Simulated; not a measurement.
# SbAs: computed DOS

```
CELL_PARAMETERS angstrom
3.90995 0.00000 0.00000
-1.95497 3.38612 0.00000
0.00000 0.00000 3.79932
ATOMIC_POSITIONS crystal
Sb 0.00000 0.00000 0.00000
As 0.33333 0.66667 0.50000
```

The conventional cell has a = 3.910 Å, b = 3.910 Å, c = 3.799 Å, α = 90.00°, β = 90.00°, γ = 120.00°. Sb (atom 1) has 6 As at 2.95 Å as nearest neighbours. As (atom 2) is surrounded by 6 Sb at 2.95 Å.

The cell was built from the WC type and relaxed in the same program, and has space group P-6m2; it needn't be a known or the stable phase.

No spin–orbit coupling, which matters for the heavy atoms here.

Computed with DFT, PBE, all-electron LAPW, scalar-relativistic.

Settings: a Γ-centred 13×13×12 k mesh, Fermi–Dirac smearing of 0.03 eV, basis error target 0.5 meV/atom, no spin polarisation.

States per eV and cell, averaged over 0.6 eV, from -9.4 to 4.2 eV, with energies (bin centres) from the Fermi level; empty bins are left out. 

```csv
E (eV),total
-9.2,0.90
-8.6,1.39
-8.0,0.41
-7.4,0.22
-6.8,0.13
-6.2,0.06
-5.6,0.05
-5.0,0.92
-4.4,1.15
-3.8,1.05
-3.2,1.15
-2.6,1.38
-2.0,1.19
-1.4,1.18
-0.8,1.20
-0.2,0.99
0.4,0.77
1.0,1.24
1.6,1.19
2.2,1.15
2.8,1.43
3.4,1.16
4.0,1.86
```

Run time: the run behind this (2 atoms in its input) took 2.2 min of wall time on one thread of Arm Neoverse N1. The command was `dft run input.yaml --threads 1 --pin off --max-ram 2048MiB --backend cpu --events-out ev --progress --plain --runs-dir out`. The host was shared, so the time is rough. The program was a development build.
